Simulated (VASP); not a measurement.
## BP: single point with PBE

BP:

```
B P
1.0
     3.15680    0.00000    0.00000
     0.00000    3.15680    0.00000
     0.00000    0.00000    7.00257
B P
2 2
Direct
  0.00282 0.99931 0.00323
  0.50172 0.49617 0.99402
  0.51552 0.00487 0.81578
  0.99110 0.47893 0.18239
```

The cell was built by a generator and needn't be a form met in nature.

The cell isn't the ideal one: atoms moved at random, drawn with an rms of 0.05 Å.

| Quantity | Value |
| --- | --- |
| Program | VASP 6.6.1 |
| Task | single point |
| Functional | PBE |
| Potentials or basis | VASP PAW PBE potentials, release 64 (B, P) |
| Cutoff | 520 eV |
| k mesh | 8 × 8 × 4 |
| Occupations | fermi-dirac, width 0.05 eV |
| Spin | no spin polarisation |
| Further INCAR settings | ALGO = Normal; EDIFF = 1e-07; NBANDS = 16 |

```yaml
Pressure: 1.1 GPa
Largest_force: 0.852 eV/Å
Band_gap_on_the_k_mesh: none (metal or under the smearing width)
```

Forces in eV/Å, atoms in the order of the input:
```
B    0.412 -0.677 -0.313
B   -0.388  0.458  0.382
P    0.014 -0.118 -0.369
P   -0.039  0.337  0.300
```

Stress tensor (GPa, compression positive):
```
-0.07 -0.09 -0.10
-0.09  1.53  1.26
-0.10  1.26  1.88
```

Levels at points of the mesh, in eV from the Fermi level:
| k point | band 5 | band 6 | band 7 | band 8 | band 9 | band 10 | band 11 | band 12 |
| --- | --- | --- | --- | --- | --- | --- | --- | --- |
| (0.00, 0.00, 0.00) | -5.48 | -2.21 | -1.39 | 0.04 | 0.39 | 0.63 | 1.50 | 3.89 |
| (0.50, 0.00, 0.00) | -3.28 | -3.08 | -2.81 | -2.61 | 1.53 | 1.71 | 3.11 | 3.43 |
| (0.00, 0.50, 0.00) | -3.42 | -3.22 | -2.65 | -2.31 | 1.57 | 1.77 | 3.29 | 3.64 |
| (0.50, 0.50, 0.00) | -5.72 | -5.69 | -4.20 | -4.16 | 2.06 | 2.40 | 2.42 | 2.75 |
| (0.00, 0.00, 0.50) | -5.48 | -2.90 | -1.39 | 0.02 | 0.37 | 0.63 | 1.43 | 5.54 |
| (0.50, 0.00, 0.50) | -3.10 | -2.93 | -2.80 | -2.60 | 1.53 | 1.70 | 2.42 | 2.66 |
| (0.00, 0.50, 0.50) | -3.24 | -3.08 | -2.65 | -2.31 | 1.59 | 1.78 | 2.55 | 2.80 |
| (0.50, 0.50, 0.50) | -5.73 | -5.70 | -4.22 | -4.18 | 2.34 | 2.66 | 2.74 | 3.06 |

Wall time 2.5 min on 1 thread of AMD EPYC 7R43 64-Core Processor (Zen 3), with other jobs on the host, peak memory 0.22 GiB.
